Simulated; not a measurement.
# Relaxing InH in the zincblende type

First guess:

```
CELL_PARAMETERS angstrom
0.00000 2.23228 2.23228
2.23228 0.00000 2.23228
2.23228 2.23228 0.00000
ATOMIC_POSITIONS crystal
In 0.00000 0.00000 0.00000
H 0.25000 0.25000 0.25000
```

Level of theory: DFT, PBE, PAW with the program's default frozen-core files, scalar-relativistic.

Cell and atoms relax within the symmetry of the start on a 14×14×14 k mesh with 0.05 eV Fermi–Dirac smearing.

The start is built from a prototype, known or not as a phase of this compound; the cutoff is 420 eV.

Spin–orbit coupling is left out, though it moves levels of the heavy atoms by tenths of an eV or more.

**Question.** What is the pressure of the first guess?

**Answer.** 42.5 GPa.

**Question.** What does it relax to?

**Answer.** a = 5.215 Å, b = 5.215 Å, c = 5.215 Å, α = 90.00°, β = 90.00°, γ = 90.00° (conventional cell), 17.72 Å³ per atom:
```cif
data_structure
_symmetry_space_group_name_H-M 'F-43m'
_symmetry_Int_Tables_number 216
_cell_length_a 5.2145
_cell_length_b 5.2145
_cell_length_c 5.2145
_cell_angle_alpha 90.000
_cell_angle_beta 90.000
_cell_angle_gamma 90.000
_cell_volume 141.79
loop_
_atom_site_label
_atom_site_type_symbol
_atom_site_symmetry_multiplicity
_atom_site_Wyckoff_symbol
_atom_site_fract_x
_atom_site_fract_y
_atom_site_fract_z
_atom_site_occupancy
In1 In 4 a 0.00000 0.00000 0.00000 1
H1 H 4 d 0.25000 0.25000 0.75000 1
```

**Question.** How much energy does the relaxation release?

**Answer.** 550 meV/atom.

The run behind this (2 atoms in its input) needed 27 s (wall time) on one thread (processor not recorded). The program was a development build.
